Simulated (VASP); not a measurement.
TiSe:

```
CELL_PARAMETERS angstrom
0.00000 3.10300 3.10300
3.10300 0.00000 3.10300
6.20601 6.20601 0.00000
ATOMIC_POSITIONS crystal
Ti 0.00000 0.00000 0.00000
Ti 0.00000 0.00000 0.50000
Se 0.25000 0.25000 0.12500
Se 0.25000 0.25000 0.62500
```

The cell comes from a database or a generator and needn't be the stable form of this composition.

Base run:

| Item | Value |
| --- | --- |
| Program | VASP 6.6.1 |
| Functional | PBEsol |
| Potentials or basis | VASP PAW PBE potentials, release 64 (Ti_sv, Se) |
| Cutoff | 520 eV |
| k mesh | 5 × 5 × 5 |
| Occupations | gaussian, width 0.05 eV |
| Spin | collinear spin, antiferromagnetic start |
| Starting moments | [1.0, -1.0, 0.0, 0.0] μB |
| Hubbard terms | Ti d U = 2 eV |

Its results: band gap on the k mesh 0.49 eV; pressure -4.2 GPa; net moment 0.00 μB per cell; site moments Ti +1.61, -1.61; Se -0.03, +0.03 μB.

Problem. The run is repeated on the same cell with these changes: hubbard terms from Ti d U = 2 eV to Ti d U = 4 eV; further incar settings from ALGO = Normal; EDIFF = 1e-06 to ALGO = Fast; EDIFF = 1e-06. What comes out?

Solution. Band gap on the k mesh 1.24 eV; pressure -2.0 GPa; net moment 0.00 μB per cell; site moments Ti +1.68, -1.68; Se -0.02, +0.02 μB.

Caveats: the PAW data sets were made with another functional, which shifts forces and pressure a little; an odd mesh through Γ misses points on the zone boundary, where band edges often lie.

Not every run made on this cell is shown here.

Run times: of two timed runs behind this (PBEsol+U single point; inputs of 4 atoms), the shorter took 2.1 min of wall time and the longer 6.2 min, on one MPI rank of AMD EPYC 9R45 (Zen 5). Launch command: `mpirun -np 1 vasp_std > vasp.out`. The hosts were shared with other jobs, which can slow a run.
